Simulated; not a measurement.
**AlAs: sound and stiffness along [100], [110] and [111]**

All numbers below come from an electronic-structure code, DFT HSE06, scalar-relativistic, plane waves, PAW. Plane waves to 420 eV; Γ-centred k mesh 6×6×6; fixed occupations. No spin polarisation.

The cell is fixed (symmetry leaves no force on the atoms) and stands under -0.1 GPa:
```
Al As
1.0
     0.00000    2.84240    2.84240
     2.84240    0.00000    2.84240
     2.84240    2.84240    0.00000
Al As
1 1
Direct
  0.00000 0.00000 0.00000
  0.25000 0.25000 0.25000
```

The cell is the ideal cubic zincblende prototype.

With ions relaxed, on the cubic axes: C11 = 116.5, C12 = 55.0, C44 = 57.2 GPa. The density is 3.684 g/cm³.

Problem. Is the crystal stable against strain, and how anisotropic is it?

Solution. Born's conditions hold: C11 + 2C12 = 226.6, C11 − C12 = 61.5 and C44 = 57.2 GPa are all positive. B = (C11 + 2C12)/3 = 75.5 GPa. The two shear moduli are C44 and C′ = (C11 − C12)/2 = 30.7 GPa, so Zener's ratio is A = C44/C′ = 1.86: the tetragonal shear C′ is the soft one, as in many fcc and bcc metals and zincblende crystals. The Cauchy pressure C12 − C44 is -2.1 GPa; it would vanish for pair forces between atoms on inversion centres at zero pressure, and here it is small.

Problem. Give the sound speeds along the three symmetry directions.

Solution. The Christoffel equation gives ρv² for each branch:
```
direction branch                    ρv²    GPa v (m/s)
    [100]              L                    C11  116.5     5624
    [100]         T (×2) C44   57.2     3939
    [110]              L   (C11 + C12 + 2C44)/2  143.0     6229
    [110]   T, u ∥ [001]                    C44   57.2     3939
    [110]  T, u ∥ [1-10]          (C11 − C12)/2   30.7     2889
    [111]              L  (C11 + 2C12 + 4C44)/3  151.8     6418
    [111]         T (×2) (C11 − C12 + C44)/3   39.6     3276
```

In a piezoelectric crystal some branches stiffen further, which is left out.

Problem. How does Young's modulus depend on direction?

Solution. Inverting gives S11 = 12.313, S12 = -3.950, S44 = 17.495 TPa⁻¹. Along a unit vector (l, m, n), 1/E = S11 − 2(S11 − S12 − S44/2)(l²m² + m²n² + n²l²), where the last bracket is 0, 1/4 and 1/3 for [100], [110] and [111]: E = 81, 117 and 137 GPa. With A > 1 the body diagonal is stiffest. For a film on (001), the biaxial modulus is C11 + C12 − 2C12²/C11 = 120 GPa and the normal strain is −2C12/C11 = -0.94 times the in-plane one.

Cost: 2 runs of about 25 core-minutes in all, on AMD EPYC 9R45 (Zen 5) (shared hosts).